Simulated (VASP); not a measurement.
# C10H8 in VASP: a series of runs

The runs below take C10H8 through single point, relaxation of the atoms, with PBE+D3(BJ).

Program: VASP 6.6.1. These are calculated values, not measurements. Logs are shortened: lines on timing, memory, paths and dates and some standing lists are left out, and cuts for length are marked.

### 1 The structure

The cell holds a molecule in a box, 18 atoms: a = 16.807 Å, b = 15.520 Å, c = 11.000 Å, α = 90.00°, β = 90.00°, γ = 90.00°.

### 2 Single point, PBE+D3(BJ)

INCAR reads:

```
  PREC = Accurate
  ENCUT = 520
  EDIFF = 1E-6
  ISMEAR = 0
  SIGMA = 0.01
  LREAL = Auto
  LASPH = T
  NELM = 100
  ALGO = Fast
  ISIF = 2
  LWAVE = F
  LCHARG = T
  GGA = PE
  IVDW = 12
  LELF = T
  LVHAR = T
  NBANDS = 39
```

KPOINTS reads:

```
regular mesh
0
Gamma
  1 1 1
```

POSCAR reads:

```
H4C5
1.0
   16.8074475270      0.0000000000      0.0000000000
    0.0000000000     15.5200000000      0.0000000000
    0.0000000000      0.0000000000     11.0000000000
C H
10 8
Direct
    0.5000008070      0.5462419390      0.5000000000
    0.4260691292      0.5903679045      0.5000000000
    0.3552571193      0.5455878302      0.5000000000
    0.3552571193      0.4544121698      0.5000000000
    0.4260691292      0.4096320955      0.5000000000
    0.5000008070      0.4537580610      0.5000000000
    0.6447447173      0.5455876314      0.5000000000
    0.5739327277      0.5903676904      0.5000000000
    0.5739327277      0.4096323096      0.5000000000
    0.6447447173      0.4544123686      0.5000000000
    0.4262964273      0.6606803371      0.5000000000
    0.2989007737      0.5803572814      0.5000000000
    0.2989007737      0.4196427186      0.5000000000
    0.4262964273      0.3393196629      0.5000000000
    0.7011005239      0.5803575054      0.5000000000
    0.5737055423      0.6606803476      0.5000000000
    0.5737055423      0.3393196524      0.5000000000
    0.7011005239      0.4196424946      0.5000000000
```

Potentials or basis: VASP PAW PBE potentials, release 64 (C, H).

Started as:

```
> cat potpaw_PBE.64/C/POTCAR potpaw_PBE.64/H/POTCAR > POTCAR
> mpirun -np 1 vasp_gam > vasp.out
```

OUTCAR:

```text
PREC = Accurate
   ENCUT = 520
   EDIFF = 1E-6
   ISMEAR = 0
   LREAL = Auto
   LASPH = T
   NELM = 100
   ISIF = 2
   GGA = PE
   IVDW = 12
 IVDW          = 12

 ion  position               nearest neighbor table
   1  0.500  0.546  0.500-   2 1.42   8 1.42   6 1.44
   2  0.426  0.590  0.500-  11 1.09   3 1.38   1 1.42
   3  0.355  0.546  0.500-  12 1.09   2 1.38   4 1.42
   4  0.355  0.454  0.500-  13 1.09   5 1.38   3 1.42
   5  0.426  0.410  0.500-  14 1.09   4 1.38   6 1.42
   6  0.500  0.454  0.500-   5 1.42   9 1.42   1 1.44
   7  0.645  0.546  0.500-  15 1.09   8 1.38  10 1.42
   8  0.574  0.590  0.500-  16 1.09   7 1.38   1 1.42
   9  0.574  0.410  0.500-  17 1.09  10 1.38   6 1.42
  10  0.645  0.454  0.500-  18 1.09   9 1.38   7 1.42
  11  0.426  0.661  0.500-   2 1.09
  12  0.299  0.580  0.500-   3 1.09
  13  0.299  0.420  0.500-   4 1.09
  14  0.426  0.339  0.500-   5 1.09
  15  0.701  0.580  0.500-   7 1.09
  16  0.574  0.661  0.500-   8 1.09
  17  0.574  0.339  0.500-   9 1.09
  18  0.701  0.420  0.500-  10 1.09

  LATTYP: Found a simple orthorhombic cell.
 ALAT       =    11.0000000000
 B/A-ratio  =     1.4109090909
 C/A-ratio  =     1.5279497752

  Lattice vectors:

 A1 = (   0.0000000000,   0.0000000000, -11.0000000000)
 A2 = (   0.0000000000,  15.5200000000,   0.0000000000)
 A3 = (  16.8074475270,   0.0000000000,   0.0000000000)

Analysis of symmetry for initial positions (statically):
=====================================================================
 Subroutine PRICEL returns:
 Original cell was already a primitive cell.

 Routine SETGRP: Setting up the symmetry group for a
 simple orthorhombic supercell.

 Subroutine GETGRP returns: Found  8 space group operations
 (whereof  8 operations were pure point group operations)
 out of a pool of  8 trial point group operations.

The static configuration has the point symmetry D_2h.

Analysis of symmetry for dynamics (positions and initial velocities):
=====================================================================
 Subroutine PRICEL returns:
 Original cell was already a primitive cell.

 Routine SETGRP: Setting up the symmetry group for a
 simple orthorhombic supercell.

 Subroutine GETGRP returns: Found  8 space group operations
 (whereof  8 operations were pure point group operations)
 out of a pool of  8 trial point group operations.

The dynamic configuration has the point symmetry D_2h.

 Subroutine INISYM returns: Found  8 space group operations
 (whereof  8 operations are pure point group operations),
 and found     1 'primitive' translations

----------------------------------------------------------------------------------------

                                     Primitive cell

  volume of cell :    2869.3674

  direct lattice vectors                    reciprocal lattice vectors
    16.807447527  0.000000000  0.000000000     0.059497434  0.000000000  0.000000000
     0.000000000 15.520000000  0.000000000     0.000000000  0.064432990  0.000000000
     0.000000000  0.000000000 11.000000000     0.000000000  0.000000000  0.090909091

  length of vectors
    16.807447527 15.520000000 11.000000000     0.059497434  0.064432990  0.090909091

  position of ions in fractional coordinates (direct lattice)
     0.500000807  0.546241939  0.500000000
     0.426069129  0.590367904  0.500000000
     0.355257119  0.545587830  0.500000000
     0.355257119  0.454412170  0.500000000
     0.426069129  0.409632096  0.500000000
     0.500000807  0.453758061  0.500000000
[... 10 lines left out ...]
     0.573705542  0.339319652  0.500000000
     0.701100524  0.419642495  0.500000000

  ion indices of the primitive-cell ions
   primitive index   ion index
                 1           1
                 2           2
                 3           3
                 4           4
                 5           5
                 6           6
[... 10 lines left out ...]
                17          17
                18          18

----------------------------------------------------------------------------------------

 KPOINTS: regular mesh

Automatic generation of k-mesh.
 Grid dimensions read from file:
 generate k-points for:    1    1    1

 Generating k-lattice:

  Cartesian coordinates                     Fractional coordinates (reciprocal lattice)
     0.059497434  0.000000000  0.000000000     1.000000000  0.000000000  0.000000000
     0.000000000  0.064432990  0.000000000     0.000000000  1.000000000  0.000000000
     0.000000000  0.000000000  0.090909091     0.000000000  0.000000000  1.000000000

  Length of vectors
     0.059497434  0.064432990  0.090909091

  Shift w.r.t. Gamma in fractional coordinates (k-lattice)
     0.000000000  0.000000000  0.000000000

 Subroutine IBZKPT returns following result:
 ===========================================

 Found      1 irreducible k-points:

 Following reciprocal coordinates:
            Coordinates               Weight
  0.000000  0.000000  0.000000      1.000000
   k-points           NKPTS =      1   k-points in BZ     NKDIM =      1   number of bands    NBANDS=     39
   number of dos      NEDOS =    301   number of ions     NIONS =     18
   total plane-waves  NPLWV = ******
   dimension x,y,z NGX =   126 NGY =  120 NGZ =   84
   dimension x,y,z NGXF=   252 NGYF=  240 NGZF=  168
   ions per type =              10   8
   NGX,Y,Z   is equivalent  to a cutoff of  12.46, 12.85, 12.70 a.u.
   NGXF,Y,Z  is equivalent  to a cutoff of  24.93, 25.71, 25.39 a.u.
 SYSTEM =  unknown system
   PREC   = accura    normal or accurate (medium, high low for compatibility)
   ISTART =      0    job   : 0-new  1-cont  2-samecut
   ICHARG =      2    charge: 1-file 2-atom 10-const
   ISPIN  =      1    spin polarized calculation?
   LNONCOLLINEAR =      F non collinear calculations
   LSORBIT =      F    spin-orbit coupling
   LASPH  =      T    aspherical Exc in radial PAW
   ENCUT  =  520.0 eV  38.22 Ry    6.18 a.u.  31.25 28.86 20.45*2*pi/ulx,y,z
   NELM   =    100;   NELMIN=  2; NELMDL= -5     # of ELM steps
   EDIFF  = 0.1E-05   stopping-criterion for ELM
   LREAL  =      T    real-space projection
   EDIFFG = 0.1E-04   stopping-criterion for IOM
   NSW    =      0    number of steps for IOM
   IBRION =     -1    ionic relax: 0-MD 1-quasi-New 2-CG
   NFREE  =      0    steps in history (QN), initial steepest desc. (CG)
   ISIF   =      2    stress and relaxation
   ISYM   =      2    0-nonsym 1-usesym 2-fastsym
   POTIM  = 0.5000    time-step for ionic-motion
   TEBEG  =    0.0;   TEEND  =   0.0 temperature during run
   PSTRESS=    0.0 pullay stress
   NELECT =      48.0000    total number of electrons
   NUPDOWN=      -1.0000    fix difference up-down
   EMIN   =  10.00;   EMAX   =-10.00  energy-range for DOS
   EFERMI =   0.00;   METHOD = LEGACY
   ISMEAR =     0;   SIGMA  =   0.01  broadening in eV -4-tet -1-fermi 0-gaus
   EFERMI_NEDOS =   21; number of points for ismear=-14 and -15
   IALGO  =     68    algorithm
   IMIX   =      4    mixing-type and parameters
     AMIX     =   0.40;   BMIX     =  1.00
     AMIX_MAG =   1.60;   BMIX_MAG =  1.00
  volume/ion in A,a.u.               =     159.41      1075.75
  Fermi-wavevector in a.u.,A,eV,Ry     =   0.418691  0.791210  2.385126  0.175302
  Thomas-Fermi vector in A             =   1.379750
   LORBIT       =      0    0 simple, 1 ext, 2 COOP (PROOUT), +10 PAW based schemes
   GGA     = PE    functional components
   LHFCALC =     F    Hartree Fock is set to
   AEXX    =    0.0000 exact exchange contribution
   IVDW    =    12    specifies the selected vdW correction
   LEPSILON=     F    determine dielectric tensor
   LRPA    =     F    only Hartree local field effects (RPA)
 non-spin polarized calculation
 RMM-DIIS sequential band-by-band and
 Gauss-broadening in eV      SIGMA  =   0.01
  energy-cutoff  :      520.00
  volume of cell :     2869.37
 maximum number of plane-waves:     38658
 NGX is ok and might be reduce to   126
   NGX = 63   NGY = 57   NGZ = 41

 number of electron      47.9999995 magnetization

 Free energy of the ion-electron system (eV)
  ---------------------------------------------------
  ext. energy  EPLUGINS =         0.00000000
  ---------------------------------------------------
  free energy    TOTEN  =      -119.58877330 eV

  energy without entropy =     -119.58877330  energy(sigma->0) =     -119.58877330

 E-fermi :  -5.1165     XC(G=0):  -0.8377

 val. band max:       -5.1826089564   @ k =   0.0000   0.0000   0.0000
 cond. band min:      -1.7915455708   @ k =   0.0000   0.0000   0.0000
 fundamental gap:      3.3910633857
 Fermi energy:        -5.1164960497

 k-point     1 :       0.0000    0.0000    0.0000
  band No.  band energies     occupation
      1     -21.4567      2.00000
      2     -20.0935      2.00000
      3     -18.8595      2.00000
      4     -18.0280      2.00000
      5     -17.4493      2.00000
      6     -15.1273      2.00000
[... 28 lines left out ...]
     35       0.9757      0.00000
     36       1.0028      0.00000
 [bands above 36 left out]

------------------------ aborting loop because EDIFF is reached ----------------------------------------

 Edisp (eV)   -0.57849

 E8    (eV) :    -0.1776

  FORCE on cell =-STRESS in cart. coord.  units (eV):
  Direction    XX          YY          ZZ          XY          YZ          ZX
  --------------------------------------------------------------------------------------
  -------------------------------------------------------------------------------------
  Total       0.30951     0.26680    -0.17315     0.00000    -0.00000     0.00000
  in kB       0.17282     0.14897    -0.09668     0.00000    -0.00000     0.00000
  external pressure =        0.08 kB  Pullay stress =        0.00 kB

 VOLUME and BASIS-vectors are now :
 -----------------------------------------------------------------------------
  energy-cutoff  :      520.00
  volume of cell :     2869.37
      direct lattice vectors                 reciprocal lattice vectors
    16.807447527  0.000000000  0.000000000     0.059497434  0.000000000  0.000000000
     0.000000000 15.520000000  0.000000000     0.000000000  0.064432990  0.000000000
     0.000000000  0.000000000 11.000000000     0.000000000  0.000000000  0.090909091

 POSITION                                       TOTAL-FORCE (eV/Angst)
 -----------------------------------------------------------------------------------
      8.40374      8.47767      5.50000         0.000000      0.012134      0.000000
      7.16113      9.16251      5.50000        -0.004328      0.029975      0.000000
      5.97097      8.46752      5.50000        -0.045397      0.012187      0.000000
      5.97097      7.05248      5.50000        -0.045397     -0.012187      0.000000
      7.16113      6.35749      5.50000        -0.004328     -0.029975      0.000000
      8.40374      7.04233      5.50000         0.000000     -0.012134     -0.000000
[... 10 lines left out ...]
      9.64253      5.26624      5.50000         0.001972     -0.020653     -0.000000
     11.78371      6.51285      5.50000         0.016654     -0.005349      0.000000
 -----------------------------------------------------------------------------------
    total drift:                               -0.046778      0.000000     -0.000000

  FREE ENERGIE OF THE ION-ELECTRON SYSTEM (eV)
  ---------------------------------------------------
  free  energy   TOTEN  =      -120.1672612302 eV

  energy  without entropy=     -120.1672612302  energy(sigma->0) =     -120.16726123
```

Run time: 3.9 min. Hardware: 1 thread of Intel Xeon 6975P-C (Granite Rapids), shared host; peak memory 1.9 GiB.

Results:

| Item | Value |
| --- | --- |
| Free energy | -120.1673 eV |
| Largest force | 0.047 eV/Å |
| Gap between the frontier levels | 3.39 eV |
| Dispersion energy per atom | -0.032 eV |

Forces in eV/Å, atoms in the order of the input:
```
C    0.000  0.012  0.000
C   -0.004  0.030  0.000
C   -0.045  0.012  0.000
C   -0.045 -0.012  0.000
C   -0.004 -0.030  0.000
C    0.000 -0.012  0.000
C    0.045  0.012  0.000
C    0.004  0.030  0.000
C    0.004 -0.030  0.000
C    0.045 -0.012  0.000
H   -0.002  0.021  0.000
H   -0.017  0.005  0.000
H   -0.017 -0.005  0.000
H   -0.002 -0.021  0.000
H    0.017  0.005  0.000
H    0.002  0.021  0.000
H    0.002 -0.021  0.000
H    0.017 -0.005  0.000
```

[end of part 1 of 2]
